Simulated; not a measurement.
**EuGe$_{3}$Pt, settings compared**

input.yaml:

```yaml
crystal:
  lattice:
    - [-0.012951, 4.494634, -0.009932]
    - [4.499053, -0.012951, -0.02986]
    - [2.276711, 2.252037, -5.121573]
  atoms:
    - { symbol: Eu, position: [0.003555, 0.009826, 0.012127], spin: 6.9 }
    - { symbol: Pt, position: [0.631568, 0.689227, 0.67727] }
    - { symbol: Ge, position: [0.394042, 0.423067, 0.19956] }
    - { symbol: Ge, position: [0.799124, 0.262765, 0.446576] }
    - { symbol: Ge, position: [0.30966, 0.658882, 0.495951] }
kpoints:
  mp_grid: { grid: [5, 5, 4], shift: [0.0, 0.0, 0.5] }
magnetization:
  spin_polarized: true
scf:
  occupations: { method: fermi_dirac }
hamiltonian:
  pseudopotentials: { kind: paw }
  xc: pbe
  hubbard:
    projectors: all-electron-ortho-atomic
    sites: [{ species: Eu, l: f, u_eff: 4.52 }]
basis:
  ecutwfc: 420
output:
  forces: true
  stress: true
  eigenvalues: true
```

The command:

```bash
dft run input.yaml --threads 1 --pin off --max-ram 2560MiB --backend cpu --events-out ev --progress --plain --runs-dir out
```

Origin of the cell: a strained cell with displaced atoms, so it need not be a known compound.

The smearing width isn't typed, so it takes its default of 0.1 eV.

Output of this run (shortened):

```
Eu: projections on atomic orbitals take those of the free atom [Kr 4d10] 4f7 5s2 5p6 5d0 6s2, of charge +0.00 (hamiltonian.pseudopotentials.projection_atoms); the dataset's partial waves leav […]
Pt: projections on atomic orbitals take those of the free atom [Kr 4d10 4f14] 5s2 5p6 5d9 6s1, of charge +0.00 (hamiltonian.pseudopotentials.projection_atoms); the dataset's partial waves lea […]
Ge: projections on atomic orbitals take those of the free atom [Ar] 3d10 4s2 4p2, of charge +0.00 (hamiltonian.pseudopotentials.projection_atoms); the dataset's partial waves leave at most 1. […]
Pseudopotentials: kind: paw
Pseudopotential: Eu, paw, valence charge 17, recommended cutoff 420 eV (normal), Eu.paw
Pseudopotential: Pt, paw, valence charge 18, recommended cutoff 420 eV (normal), Pt.paw
Pseudopotential: Ge, paw, valence charge 14, recommended cutoff 420 eV (normal), Ge.paw
Functional definition: PBE
  exchange = pbe_x(kappa = kappa, mu = beta*pi^2/3)
  correlation = pbe_c(beta = beta)
Crystal: 5 atoms, lattice volume = 103.158 Å³
Basis set: ecut = 420 eV, 2007 PW (Γ), exchange–correlation on 64×64×90 points (8 copies of the dense FFT grid, shifted against one another)
[… 11 lines left out …]
Initial density: superposition of atomic densities (chi_scale 0.1, normalization cell, long waves kept (reshape's long-wave potential 0.01 eV rms))
Functional: x = pbe(κ = 0.804, μ = 0.219515), c = pbe(β = 0.066725)
SCF iter   1: F=—  HF=-34176.888451 eV  Δρ=6.03e-2  dr2=2.06e1  dr2_m=4.72e-1  M=6.890 μB ∫|m|=7.056 μB  defer=6
SCF iter   2: F=—  HF=-34175.124786 eV  Δρ=3.14e-2  dr2=3.23e0  dr2_m=2.35e-1  M=6.938 μB ∫|m|=7.080 μB
SCF iter   3: F=—  HF=-34175.577549 eV  Δρ=1.26e-2  dr2=4.24e-1  dr2_m=4.29e-2  M=6.967 μB ∫|m|=7.104 μB
SCF iter   4: F=—  HF=-34175.887817 eV  Δρ=1.13e-2  dr2=2.11e-1  dr2_m=2.44e-2  M=7.023 μB ∫|m|=7.170 μB
SCF iter   5: F=—  HF=-34175.843823 eV  Δρ=3.44e-3  dr2=4.84e-2  dr2_m=1.94e-3  M=7.019 μB ∫|m|=7.166 μB
[… 9 lines left out …]
SCF iter   6: F=—  HF=-34175.845063 eV  Δρ=3.13e-5  dr2=2.27e-6  dr2_m=1.40e-7  M=6.998 μB ∫|m|=7.145 μB
SCF iter   7: F=—  HF=-34175.845062 eV  Δρ=9.27e-6  dr2=3.28e-7  dr2_m=8.01e-9  M=6.998 μB ∫|m|=7.145 μB
SCF iter   8: F=—  HF=-34175.845062 eV  Δρ=9.64e-6  dr2=1.29e-7  dr2_m=2.02e-8  M=6.998 μB ∫|m|=7.145 μB
SCF iter   9: F=—  HF=-34175.845062 eV  Δρ=6.85e-6  dr2=7.02e-8  dr2_m=1.02e-8  M=6.998 μB ∫|m|=7.145 μB
SCF iter  10: F=-34175.845062 eV  HF=-34175.845062 eV  Δρ=3.42e-6  dr2=2.78e-8  dr2_m=2.27e-9  M=6.998 μB ∫|m|=7.145 μB
SCF 1 converged in 10 iterations: F = -34175.845062 eV  dr2 = 2.78e-8
SCF converged after 19 iterations (9 of them in the search for the orbital order of the open f shells)
Magnetization: 6.9979 μB (41.9990 up, 35.0010 down)
Absolute magnetization: 7.1444 μB (∫|ρ↑−ρ↓|, with the PAW one-centre terms)
Spin contamination: 0.0837 ħ² per cell (⟨S²⟩ above its minimum at these occupations)
Per-site moments (μB) at R_I (Å): [(6.865837, 1.272381), (-0.013413, 0.885435), (-0.009135, 0.960432), (-0.010325, 0.977705), (-0.006021, 0.885435)]
Free energy (F): -34175.845062 eV
Harris-Foulkes:  -34175.845062 eV  (|F-HF|=1.58e-8)
Internal energy: -34175.793094 eV  (E = F + TS)
E sigma→0 (E₀):  -34175.819078 eV
Entropy (-TS):   -0.051968 eV (-10.394 meV/atom)
Fermi energy:    13.221965 eV
--- Per-component energies (eV) ---
  E_band       = -550.791820
  E_kinetic    = 1330.338161
  E_local      = -10777.624822  (includes V_loc(G=0)·N_el)
  E_nonlocal   = 1931.290272
  E_hartree    = 4567.130663
  E_xc         = -669.680202
  E_vxc        = -704.795676  (∫ρ·V_xc dr)
  E_hubbard    = 0.167006  (on-site DFT+U / exact-exchange correction)
  E_vhub       = -15.385867  (the Hubbard potential's part of the band-sum identity)
  E_paw        = -21901.938934  (= ΣΔE_a)
  E_vpaw       = -1448.876076  (= ΣTr[D̂ρ^β])
  E_aug_tail   = 0.001186  (compensation charges beyond the density's cutoff)
  E_ewald      = -8655.476424
  E_smearing   = -0.051968  (= −TS)
[… 4 lines left out …]
  atom   2  Pt    -0.264457     4.709497    -2.834812
  atom   3  Ge    -1.371579     0.552566     2.431832
  atom   4  Ge     0.876652    -0.325494    -1.011790
  atom   5  Ge     0.890756    -4.811257     0.828218
  max |Σ_I F_I| component: 7.98e-5 eV/Å
--- Stress (GPa, compression-positive) ---
        7.338222       4.928162      -0.963313
        4.928162      13.969071      -5.431547
       -0.963313      -5.431546       6.637951
  P = ⅓ Tr σ = 9.3151 GPa (93.151 kbar)
Occupation matrices written to <dir>
```

The same input was run again with these changes:

1. `basis.ecutrho_ratio` default → 4; `basis.ecutwfc` 420 → "44.1 Ry"; `scf.eigensolver.kind` default → davidson
2. `basis.xc_grid` default → 1; `scf.lower_state_search` default → standard
3. `kpoints.mp_grid.grid` [5, 5, 4] → [2, 2, 1]
4. `accuracy` default → many; `scf.max_iter` default → 75

| run | end | SCF iterations | P (GPa) | max force component (eV/Å) | moment (μB) | ΔE(σ→0) (meV/atom) |
| --- | --- | --- | --- | --- | --- | --- |
| base | converged | 19 | 9.32 | 4.811 | 7.00 | 0 |
| 1 | converged | 19 | 9.31 | 4.810 | 7.00 | -2.22 |
| 2 | converged | 19 | 9.31 | 4.811 | 7.00 | 0.01 |
| 3 | converged | 20 | 8.36 | 5.352 | 7.06 | 28.27 |
| 4 | input refused | 0 | – | – | – | – |

Energies are compared only where functional, datasets, charge and starting cell are the same.

Not properties of the system: run 3 (too coarse or loose: `kpoints.mp_grid.grid` = [2, 2, 1]).

Caveats of the base run: no spin-orbit coupling, though heavy elements are present; one start, so the magnetic state may not be the lowest; the k mesh is coarse if the cell is a metal.

Time of the base run: 2.2 min on 1 thread of Intel(R) Xeon(R) Platinum 8375C CPU @ 2.90GHz (Ice Lake) (shared host), peak memory 0.84 GiB, from the program's own first density.
